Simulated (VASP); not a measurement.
# BP: G0W0 on LDA, bands on a path

BP, F-43m (no. 216), 2 atoms in the cell. LDA, GW bands on a path; PAW potentials P_GW, B_GW (LDA set).

GW scheme: G0W0; Iterations: 1; Orbital cutoff (eV): 400; Response cutoff (eV): 160; Empty bands, in units of the plane waves under the response cutoff: 1; Frequency points: 96.

## Input

INCAR.step1:
```
SYSTEM = BP
PREC     = Accurate       ! precision mode
ENCUT    = 400            ! plane-wave cutoff, eV
ISMEAR   = 0              ! smearing method
SIGMA    = 0.05           ! smearing width, eV
LASPH    = .True.         ! aspherical terms in the spheres
LREAL    = .False.        ! projectors in reciprocal space
GGA      = CA             ! functional
ALGO     = Normal         ! electronic algorithm
EDIFF    = 1E-8           ! SCF threshold, eV
NELM     = 150            ! most SCF steps
LWAVE    = .True.         ! write WAVECAR
LCHARG   = .False.        ! write CHGCAR
KPAR     = 4             
```

INCAR.step2, as INCAR.step1 but for:
```
- ALGO = Normal
- NELM = 150
+ ALGO = Exact
+ NELM = 1
+ ISTART = 1
+ NBANDS = 112
+ LOPTICS = .True.
```

INCAR.step3, as INCAR.step2 but for:
```
- ALGO = Exact
- NELM = 1
- EDIFF = 1E-8
- LWAVE = .True.
- LOPTICS = .True.
+ ALGO = EVGW0
+ NBANDSGW = 12
+ ENCUTGW = 160
+ NOMEGA = 96
+ PRECFOCK = Fast
+ LWAVE = .False.
+ NELMGW = 1
+ OMEGAMAX = 20
```

KPOINTS:
```
k-points
0
Gamma
  6 6 6
```

KPOINTS_OPT:
```
path GXWKGLUWLK,UX
12
line-mode
reciprocal
 0.0000000000  0.0000000000  0.0000000000  G
 0.5000000000  0.0000000000  0.5000000000  X

 0.5000000000  0.0000000000  0.5000000000  X
 0.5000000000  0.2500000000  0.7500000000  W

 0.5000000000  0.2500000000  0.7500000000  W
 0.3750000000  0.3750000000  0.7500000000  K

 0.3750000000  0.3750000000  0.7500000000  K
 0.0000000000  0.0000000000  0.0000000000  G

 0.0000000000  0.0000000000  0.0000000000  G
 0.5000000000  0.5000000000  0.5000000000  L

 0.5000000000  0.5000000000  0.5000000000  L
 0.6250000000  0.2500000000  0.6250000000  U

 0.6250000000  0.2500000000  0.6250000000  U
 0.5000000000  0.2500000000  0.7500000000  W

 0.5000000000  0.2500000000  0.7500000000  W
 0.5000000000  0.5000000000  0.5000000000  L

 0.5000000000  0.5000000000  0.5000000000  L
 0.3750000000  0.3750000000  0.7500000000  K

 0.6250000000  0.2500000000  0.6250000000  U
 0.5000000000  0.0000000000  0.5000000000  X
```

POSCAR:
```
BP
1.0
    0.0000000000      2.2690000000      2.2690000000
    2.2690000000      0.0000000000      2.2690000000
    2.2690000000      2.2690000000      0.0000000000
P B
1 1
Direct
    0.7500000000      0.7500000000      0.7500000000
    0.0000000000      0.0000000000      0.0000000000
```

Commands (each step's output is kept before the next begins):
```
cat potpaw_LDA.64/P_GW/POTCAR potpaw_LDA.64/B_GW/POTCAR > POTCAR
cp INCAR.step1 INCAR
mpirun -np 4 vasp_std > vasp.out
rm KPOINTS_OPT
cp INCAR.step2 INCAR
mpirun -np 4 vasp_std > vasp.out
cp INCAR.step3 INCAR
mpirun -np 4 vasp_std > vasp.out
```

## Result

- Quasiparticle gap on the path (eV): 1.87
- Starting gap on the path (eV): 1.18
- Direct quasiparticle gap on the path (eV): 4.28
- Direct starting gap on the path (eV): 3.37
- Correction of the gap between the band edges on the mesh (eV): 0.67
- Shift of the valence top (eV): -0.38
- Shift of the conduction bottom (eV): 0.29

Band edges at the points of the path that lie on the mesh, from the valence top (eV):

| point | highest filled, start | highest filled, quasiparticle | lowest empty, start | lowest empty, quasiparticle |
|---|---|---|---|---|
| G | 0.00 | 0.00 | 3.37 | 4.28 |
| X | -4.11 | -4.29 | 1.29 | 1.97 |
| L | -1.75 | -1.85 | 3.77 | 4.54 |

The bands on the path are those of LDA moved by quasiparticle shifts. At path points that lie on the mesh the shifts are the computed ones, and between them they are interpolated.

VASP 6.6.1 took 104 s on 4 cores (Intel Xeon Platinum 8488C (Sapphire Rapids)), a shared host.
